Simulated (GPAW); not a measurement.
# CuO (F-43m) in GPAW: single point with PBE

Aim: the single point of CuO with PBE.

Everything below comes from runs of GPAW 26.7.0. Logs are shortened: lines on timing, memory, paths and dates and some standing lists are left out, and cuts for length are marked. The log counts tension as positive stress, the text compression.

**1. Starting point**

Symmetry: F-43m, No. 216, cubic system. Conventional cell: a = 4.655 Å, b = 4.655 Å, c = 4.655 Å, α = 90.00°, β = 90.00°, γ = 90.00°. Around Cu (site symmetry -43m) lie 4 O at 2.02 Å. O (site symmetry -43m) has 4 Cu at 2.02 Å as nearest neighbours.

Measurements of this composition are mostly on another form, of space group No. 15.

**2. Single point, PBE**

Contents of run.py:

```python
from ase.dft.bandgap import bandgap
from ase.io import read, write
from ase.units import GPa
from gpaw import GPAW, PW

atoms = read('POSCAR')

calc = GPAW(mode=PW(650),
            xc='PBE',
            kpts={'size': (8, 8, 8), 'gamma': True},
            occupations={'name': 'fermi-dirac', 'width': 0.05},
            nbands=19,
            maxiter=120,
            txt='gpaw.txt')
atoms.calc = calc
energy = atoms.get_potential_energy()
forces = atoms.get_forces()
stress = atoms.get_stress()
calc.write('gs.gpw')
write('result.traj', atoms)
print(f'Energy: {energy:.6f} eV')
print('Forces (eV/A):')
print(forces.round(4))
print('Stress (GPa):', (stress / GPa).round(3))
print('Fermi level:', round(calc.get_fermi_level(), 4), 'eV')
print(f'Gap: {bandgap(calc)[0]:.4f} eV, direct: {bandgap(calc, direct=True)[0]:.4f} eV')
```

Contents of POSCAR:

```
CuO
1.0
    0.0000000000      2.3272527300      2.3272527300
    2.3272527300      0.0000000000      2.3272527300
    2.3272527300      2.3272527300      0.0000000000
Cu O
1 1
Direct
    0.0000000000      0.0000000000      0.0000000000
    0.2500000000      0.2500000000      0.2500000000
```

Potentials or basis: GPAW PAW data sets (gpaw-data 1.2.1), pw.

The run is started by

```bash
> OMP_NUM_THREADS=1 python run.py
```

gpaw.txt:

```text
__  _  _
 | _ |_)|_||  |
 |__||  | ||/\| - 26.7.0

Input parameters:
  mode=PW(ecut=650.0),
  kpts=MonkhorstPack(size=(8, 8, 8), gamma=True),
  maxiter=120,
  nbands=19,
  occupations=Occupations(name='fermi-dirac', width=0.05),
  xc=XC(name='PBE')

Diagonalizing LCAO Hamiltonian
Converting LCAO to pw mode

           O

       Cu

Atoms  # Å, Bohr magnetons
|   | symbol |        x |        y |        z |    initial magnetic moments |
|---|--------|----------|----------|----------|-----------------------------|
| 0 |     Cu | 0.000000 | 0.000000 | 0.000000 | ( 0.0000,  0.0000,  0.0000) |
| 1 |      O | 1.163626 | 1.163626 | 1.163626 | ( 0.0000,  0.0000,  0.0000) |

Unit cell  # Å
| periodic |        x |        y |        z |  lengths |    angles |
|----------|----------|----------|----------|----------|-----------|
|      yes | 0.000000 | 2.327253 | 2.327253 | 3.291232 | 60.000000 |
|      yes | 2.327253 | 0.000000 | 2.327253 | 3.291232 | 60.000000 |
|      yes | 2.327253 | 2.327253 | 0.000000 | 3.291232 | 60.000000 |

Number of symmetries: 24
Symmetry operations  # r_c * U_cc + t_c -> r_c
|    | kind |            matrix            |
|----|------|------------------------------|
|  0 |  E   |  1, 0, 0,  0, 1, 0,  0, 0, 1 |
|  1 |  σ   |  1, 0, 0,  0, 0, 1,  0, 1, 0 |
|  2 |  σ   |  1, 0,-1,  0, 1,-1,  0, 0,-1 |
|  3 |  C3  |  1, 0,-1,  0, 0,-1,  0, 1,-1 |
|  4 |  C3  |  1,-1, 0,  0,-1, 1,  0,-1, 0 |
|  5 |  σ   |  1,-1, 0,  0,-1, 0,  0,-1, 1 |
|  6 |  σ   |  0, 1, 0,  1, 0, 0,  0, 0, 1 |
|  7 |  C3  |  0, 1, 0,  0, 0, 1,  1, 0, 0 |
|  8 |  C2  |  0, 1,-1,  1, 0,-1,  0, 0,-1 |
|  9 |  S4  |  0, 1,-1,  0, 0,-1,  1, 0,-1 |
| 10 |  C3  |  0, 0, 1,  1, 0, 0,  0, 1, 0 |
| 11 |  σ   |  0, 0, 1,  0, 1, 0,  1, 0, 0 |
| 12 |  S4  |  0, 0,-1,  1, 0,-1,  0, 1,-1 |
| 13 |  C3  |  0, 0,-1,  0, 1,-1,  1, 0,-1 |
| 14 |  S4  |  0,-1, 1,  1,-1, 0,  0,-1, 0 |
| 15 |  C2  |  0,-1, 1,  0,-1, 0,  1,-1, 0 |
| 16 |  C3  |  0,-1, 0,  1,-1, 0,  0,-1, 1 |
| 17 |  S4  |  0,-1, 0,  0,-1, 1,  1,-1, 0 |
| 18 |  S4  | -1, 1, 0, -1, 0, 1, -1, 0, 0 |
| 19 |  C3  | -1, 1, 0, -1, 0, 0, -1, 0, 1 |
| 20 |  C3  | -1, 0, 1, -1, 1, 0, -1, 0, 0 |
| 21 |  S4  | -1, 0, 1, -1, 0, 0, -1, 1, 0 |
| 22 |  σ   | -1, 0, 0, -1, 1, 0, -1, 0, 1 |
| 23 |  C2  | -1, 0, 0, -1, 0, 1, -1, 1, 0 |

BZ-sampling:
  Number of BZ points: 512
  Number of IBZ points: 29

  Monkhorst-Pack size: [8, 8, 8]
  Monkhorst-Pack shift: [0.0625, 0.0625, 0.0625]

K-points  # in reciprocal-cell coordinates
|     |                                coordinates |     weight |
|-----|--------------------------------------------|------------|
|   0 | (  0.00000000,   0.00000000,   0.00000000) | 0.00195312 |
|   1 | (  0.12500000,   0.12500000,   0.00000000) | 0.01171875 |
|   2 | (  0.12500000,   0.12500000,   0.12500000) | 0.01562500 |
|   3 | (  0.25000000,   0.12500000,   0.12500000) | 0.02343750 |
|   4 | (  0.25000000,   0.25000000,   0.00000000) | 0.01171875 |
|   5 | (  0.25000000,   0.25000000,   0.12500000) | 0.04687500 |
|   6 | (  0.25000000,   0.25000000,   0.25000000) | 0.01562500 |
|   7 | (  0.37500000,   0.25000000,  -0.37500000) | 0.04687500 |
|   8 | (  0.37500000,   0.25000000,   0.12500000) | 0.04687500 |
|   9 | (  0.37500000,   0.25000000,   0.25000000) | 0.04687500 |
| ... |                                            |            |
|  28 | (  0.50000000,   0.50000000,   0.50000000) | 0.00781250 |

Plane wave coefficients: 960
Cutoff: 650.0 eV

Spin-components: 1 (collinear spins)
Bands:           19
Projectors:      11
Spin-degeneracy: 2
Datatype:        complex128

Parallelization:
  kpt:    1
  domain: 1
  band:   1

Density:
  Valence electrons: 17.0
  Components: 1
  Grid points: [20 20 20]
  Charge: 0.0  # |e|

Potential:
  Grid points: [20 20 20]

species:
  Cu:
    name:    Copper
    Z:       29.0
    valence: 11
    core:    18
    charge:  0.0  # [|e|]
    compensation charges:
      type: gauss
      rc: 0.33  # [Å]
      lmax: 2
    cutoffs:
      filter: 2.06  # [Å]
      core: 2.43  # [Å]
    projectors
    | kind |    occ | energy [eV] | rcut [Å] |
    |------|--------|-------------|----------|
    |   4s |  1.000 |      -4.609 |    1.164 |
    |   4p |  0.000 |      -0.698 |    1.164 |
    |   3d | 10.000 |      -5.039 |    1.058 |
    |    s |        |      22.603 |    1.164 |
    |    p |        |      26.513 |    1.164 |
    |    d |        |      22.172 |    1.058 |

    Using partial waves for Cu as LCAO basis

  O:
    name:    Oxygen
    Z:       8.0
    valence: 6
    core:    2
    charge:  0.0  # [|e|]
    compensation charges:
      type: gauss
      rc: 0.21  # [Å]
      lmax: 2
    cutoffs:
      filter: 1.17  # [Å]
      core: 0.83  # [Å]
    projectors
    | kind |    occ | energy [eV] | rcut [Å] |
    |------|--------|-------------|----------|
    |   2s |  2.000 |     -23.961 |    0.688 |
    |   2p |  4.000 |      -9.029 |    0.598 |
    |    s |        |       3.251 |    0.688 |
    |    p |        |      18.182 |    0.598 |
    |    d |        |       0.000 |    0.619 |

    Using partial waves for O as LCAO basis

Reference energy: -47062.304142  # eV

eigensolver:
  PPCG
  Converge bands: occupied
  niter=2

density mixing:
  MSR1-Mixer
  Pratt-step length: 0.05
  Maximum mixing coefficient: 0.75
  Old densities: 10
  SVD Regularization: 0.005
  Good broyden scale: 1.0
  Trust region scale: 1.0
  Backstep threshold: 4.0
  History deletion threshold: 6.0
  Fourier metric: weight=20.0, sigma=0.015

occupation numbers:
  Fermi-Dirac:
    width: 0.0500  # eV

poisson solver:
  ecut: 5200.0  # eV

xc functional:
  name: PBE with 2 nearest neighbor stencil

convergence criteria:
- Maximum [total energy] change in last 3 cyles: 0.0005 eV / valence electron
- Maximum integral of absolute [dens]ity change: 0.0001 electrons / valence electron
- Maximum integral of absolute [eigenst]ate change: 4e-08 eV^2 / valence electron
maximum number of iterations: 120

SCF iterations
|iter     | |      energy | eigst |  dens |
|---------|-|-------------|-------|-------|
|iter:   1| |  -12.623620 | -0.12 |       |
|iter:   2| |  -11.319889 | -2.00 | -0.88 |
|iter:   3| |   -9.635623 | -1.46 | -0.97 |
|iter:   4| |   -9.614451 | -3.81 | -1.56 |
|iter:   5| |   -9.595939 | -3.40 | -1.71 |
|iter:   6| |   -9.595930 | -5.20 | -2.83 |
|iter:   7| |   -9.595984c| -5.79 | -3.05 |
|iter:   8| |   -9.595977c| -7.01 | -3.86 |
|iter:   9| |   -9.595977c| -8.69c| -4.64c|

Converged in 9 steps
Energy contributions relative to reference atoms: (reference = -47062.304142)

Energy contributions:
  Kinetic:          -5.024089
  Coulomb:           0.943317
  Zero:              0.238002
  External:          0.000000
  Xc:               -5.742766
  Entropy:          -0.020882
  Spinorbit:         0.000000
  ----------------------------
  Free energy:      -9.606418
  Extrapolated:     -9.595977

dipole moment: (-11.125896, -11.125896, -11.125896)  # |e|*Ang

Fermi level: 3.738
Eigenvalues  # (at kpt = [0.000, 0.000, 0.000])
| band index |      eig [eV] | occ [0-2] |
|------------|---------------|-----------|
|          0 |       -14.534 |     2.000 |
|          1 |        -0.629 |     2.000 |
|          2 |        -0.629 |     2.000 |
|          3 |        -0.629 |     2.000 |
|          4 |         1.901 |     2.000 |
|          5 |         1.901 |     2.000 |
|          6 |         4.454 |     0.000 |
|          7 |         4.454 |     0.000 |
|          8 |         4.454 |     0.000 |
|          9 |         4.618 |     0.000 |
|         10 |        17.564 |     0.000 |
|         11 |        17.564 |     0.000 |
|         12 |        17.564 |     0.000 |
|         13 |        23.984 |     0.000 |
|        ... |               |           |
|         18 |        26.027 |     0.000 |

No gap
No difference between direct/indirect transitions

Forces  # eV/Ang
|       x |        y |        z |
|---------|----------|----------|
| 0.00000 | -0.00000 | -0.00000 |  # Cu   0
| 0.00000 |  0.00000 | -0.00000 |  # O    1

Stress tensor  # eV/Ang^3
|         x |         y |         z |
|-----------|-----------|-----------|
|  0.063843 |  0.000000 | -0.000000 |
|  0.000000 |  0.063843 | -0.000000 |
| -0.000000 | -0.000000 |  0.063843 |

# Writing to gs.gpw (mode='')
```

Wall time 11 s (1 thread of Arm Neoverse V1, shared host); peak memory 0.14 GiB.

Results:

- Free energy: -9.6064 eV
- Pressure: -10.2 GPa
- Band gap on the k mesh: none (metal or under the smearing width)

Levels at points of the mesh, in eV from the Fermi level:
| k point | band 5 | band 6 | band 7 | band 8 | band 9 | band 10 | band 11 | band 12 | band 13 | band 14 |
| --- | --- | --- | --- | --- | --- | --- | --- | --- | --- | --- |
| (0.00, 0.00, 0.00) | -1.84 | -1.84 | 0.72 | 0.72 | 0.72 | 0.88 | 13.83 | 13.83 | 13.83 | 20.25 |
| (0.50, 0.50, 0.00) | -2.04 | -1.64 | -1.28 | -1.02 | -1.02 | 5.77 | 9.20 | 11.35 | 14.11 | 14.11 |
| (0.50, 0.50, 0.50) | -1.74 | -1.74 | -1.66 | -0.01 | -0.01 | 5.81 | 7.62 | 13.49 | 13.49 | 17.31 |

Caveat: with this Cu data set, volumes or pressures lay over 1.5 % or 2 GPa off other programs in two to four cells of ten; the cutoff is short for stress and forces, so pressures can be off by a GPa or more; an odd number of electrons without spin polarisation forces a metal; a magnetic or distorted state may lie lower; the run has no spin polarisation; semilocal functionals often make such compounds metallic where correlation or magnetic order opens a gap, which also shifts bond lengths.
